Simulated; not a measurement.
Below is a relaxed structure of BeZn3Te. The cell was found from a structure generator's guess, not taken from experiment.

Theory: DFT PBE, scalar-relativistic, plane waves, PAW. Cutoff 420 eV, Γ-centred mesh, Gaussian smearing, no spin polarisation.

```cif
data_structure
_symmetry_space_group_name_H-M 'P 1'
_symmetry_Int_Tables_number 1
_cell_length_a 6.6289
_cell_length_b 6.6289
_cell_length_c 6.6289
_cell_angle_alpha 61.346
_cell_angle_beta 61.346
_cell_angle_gamma 61.346
_cell_volume 212.20
loop_
_atom_site_label
_atom_site_type_symbol
_atom_site_fract_x
_atom_site_fract_y
_atom_site_fract_z
_atom_site_occupancy
Be1 Be 0.68955 0.68955 0.68955 1
Be2 Be 0.31045 0.31045 0.31045 1
Zn1 Zn 0.23492 0.70141 0.23492 1
Zn2 Zn 0.23492 0.23492 0.70141 1
Zn3 Zn 0.70141 0.23492 0.23492 1
Zn4 Zn 0.76508 0.29859 0.76508 1
Zn5 Zn 0.29859 0.76508 0.76508 1
Zn6 Zn 0.76508 0.76508 0.29859 1
Te1 Te 0.16280 0.16280 0.16280 1
Te2 Te 0.83720 0.83720 0.83720 1
```

The zero of energy is the elements' standard structures at the same level; no fitted shifts are applied.

Problem. What space group does it have?

Solution. R-3m (No. 166). Conventional cell: a = 6.763 Å, c = 16.070 Å. Be has 3 Zn at 2.23 Å and 1 Te at 2.37 Å; Zn has 1 Be at 2.23 Å and 1 Te at 2.69 Å; Te is surrounded by 1 Be at 2.37 Å and 3 Zn at 2.69 Å.

Problem. How far does it lie from the elements in energy?

Solution. +0.23 eV/atom. It can't be a ground state, since the elements alone are lower.

Problem. Is it a metal?

Solution. Yes, bands cross the Fermi level on the 6×6×6 mesh.

The last run used a 6×6×6 mesh for its 10-atom cell and Gaussian smearing of 0.10 eV. These runs have no spin–orbit coupling, which can matter for Te. The reference form of Te is held partly by dispersion forces, which this level lacks. A structure relaxed within its symmetry needn't be a true minimum. Another cell of the same search, in P4/nmm, lies 177 meV/atom lower, so this cell isn't the stable form at this level.

Cost: 3 of the runs behind this (PBE cell relaxation; inputs of 10 atoms) took 37 to 89 s of wall time each, on one thread of AMD EPYC 9R45 (Zen 5). Launch command: `dft run input.yaml --threads 1 --pin off --max-ram 2560MiB --backend cpu --events-out ev --progress --plain --runs-dir out`. The hosts were shared, and the program was a development build.
